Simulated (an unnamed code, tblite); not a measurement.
ZnCd$_{3}$Te$_{4}$: GFN2-xTB, run from Python

These are simulated results from tblite 0.8.0, not measurements. The cell was built from a prototype and was relaxed with r2SCAN in plane waves (unnamed code). It may be hypothetical. All runs are without spin polarisation.

Space group I-42m (No. 121), tetragonal; conventional cell a = 6.448 Å, c = 12.873 Å, 33.45 Å³ an atom. Zn is surrounded by 4 Te at 2.66 Å; Te is surrounded by 1 Zn at 2.66 Å and 3 Cd at 2.83–2.85 Å; Cd is surrounded by 4 Te at 2.83 Å; Cd is surrounded by 4 Te at 2.85 Å.

tblite solves periodic systems at the zone centre alone, so the script builds a cluster of 2×2×1 conventional cells (64 atoms), which folds in a coarse mesh of k points.

run.py reads:

```python
import json
from ase import Atoms
from ase.build import make_supercell
from ase.units import Bohr, GPa, Hartree
from tblite.interface import Calculator

atoms = Atoms(['Zn', 'Te', 'Cd', 'Te', 'Cd', 'Te', 'Cd', 'Te'],
              cell=[[-3.22411784, 3.22411784, 6.4363646], [3.22411784, -3.22411784, 6.4363646], [3.22411784, 3.22411784, -6.4363646]],
              scaled_positions=[[0.0, 0.0, 0.0], [0.357550349, 0.357550349, 0.475457188], [0.75, 0.25, 0.5], [0.117906839, 0.642449651, 0.0], [0.5, 0.5, 0.0], [0.882093161, 0.882093161, 0.524542812], [0.25, 0.75, 0.5], [0.642449651, 0.117906839, 0.0]],
              pbc=True)
cluster = make_supercell(atoms, [[0, 2, 2], [2, 0, 2], [1, 1, 0]])
calc = Calculator('GFN2-xTB', cluster.numbers, cluster.positions / Bohr, lattice=cluster.cell[:] / Bohr, periodic=cluster.pbc)
calc.set('temperature', 0.02 / Hartree)
calc.set('max-iter', 150)
res = calc.singlepoint()
levels = res.get('orbital-energies') * Hartree
nv = round(res.get('orbital-occupations').sum() / 2)
cells = len(cluster) // len(atoms)
out = {'energy_per_cell': res.get('energy') * Hartree / cells, 'homo': levels[nv - 1], 'lumo': levels[nv],
       'stress': (-res.get('virial') * Hartree / cluster.get_volume() / GPa).tolist(), 'charges': res.get('charges')[:len(atoms)].tolist(), 'electrons': 2 * nv / cells}
json.dump(out, open('results.json', 'w'))
for key, value in out.items():
    print(key, value)
```

Command: `python run.py`.

Output:

```
------------------------------------------------------------
  cycle        total energy    energy error   density error
------------------------------------------------------------
      1     -110.1593156441  -1.1044852E+02   4.4391886E-01
      2     -103.9818954751   6.1774202E+00   7.3214666E-01
      3     -121.0328678538  -1.7050972E+01   1.8349116E-01
      4     -120.7503709260   2.8249693E-01   7.0025882E-02
      5     -120.7350046632   1.5366263E-02   6.3064866E-02
      6     -121.2269945750  -4.9198991E-01   2.7295527E-02
      7     -121.2539991054  -2.7004530E-02   1.4830982E-02
      8     -121.2600152135  -6.0161082E-03   9.3928152E-03
      9     -121.2595244426   4.9077094E-04   5.1569548E-03
     10     -121.2607607095  -1.2362669E-03   1.2508780E-03
     11     -121.2606247857   1.3592377E-04   1.3944546E-03
     12     -121.2608551352  -2.3034948E-04   1.3075746E-04
     13     -121.2608550109   1.2427265E-07   9.3684447E-05
     14     -121.2608558039  -7.9301955E-07   1.4076724E-05
------------------------------------------------------------

energy_per_cell -412.4594946157265
homo -9.607260542515423
lumo -7.199238640555959
stress [[2.3444450990262187, 5.597495563688746e-07, -1.5674895206586632e-07], [5.597495563097057e-07, 2.344445099026199, -1.5674882540499088e-07], [-1.5674895201318728e-07, -1.5674882540008923e-07, 2.253277156097955]]
charges [0.13843771724508702, -0.05622140370430265, 0.02549219493637933, -0.05623311147331819, 0.03549551248764149, -0.05624019736554983, 0.025492194934798595, -0.056233111475203296]
electrons 32.0
```

The cycle table is in hartree for the whole cluster, and the lines after it are in eV (the energy for one cell). The printed stress is in GPa and positive in compression, and the pressure is its mean diagonal.

GFN2-xTB gives a gap of 2.41 eV. On the same cell, plane-wave PBE (unnamed code, 6×6×6 k points and the special points) gives a gap of 0.76 eV and r2SCAN a gap of 1.27 eV; on shared hosts these took about 89 and 170 core-seconds on the 8-atom cell. Spin-orbit coupling, left out in all these runs, can cut or reorder the gap by tenths of an eV, up to about 1 eV with Pb or Bi. xTB was fitted to molecules, so gaps, charges and pressures of solids can be far off, and the gap also depends on the size of the cluster.

The same script was run on cells scaled at fixed shape and fractional coordinates:

| volume (Å³/atom) | energy (meV/atom) | pressure (GPa, positive in compression) | gap (eV) |
| --- | --- | --- | --- |
| 29.44 | 145.5 | 10.21 | 4.49 |
| 31.45 | 48.0 | 5.55 | 3.32 |
| 33.45 | 0.0 | 2.31 | 2.41 |
| 35.46 | -13.4 | -0.06 | 1.72 |
| 37.47 | -1.6 | -1.77 | 1.20 |

A Birch-Murnaghan fit puts the minimum at 35.41 Å³/atom, 5.8 % above the given cell, with a bulk modulus of 35.1 GPa at fixed shape.

xTB was fitted mostly to molecules, and a small cluster samples few k points, so gaps, pressures and kinks along a curve can be far from a solid's.

Spin-orbit coupling is left out, which matters wherever the heavy atoms make up the band edges.
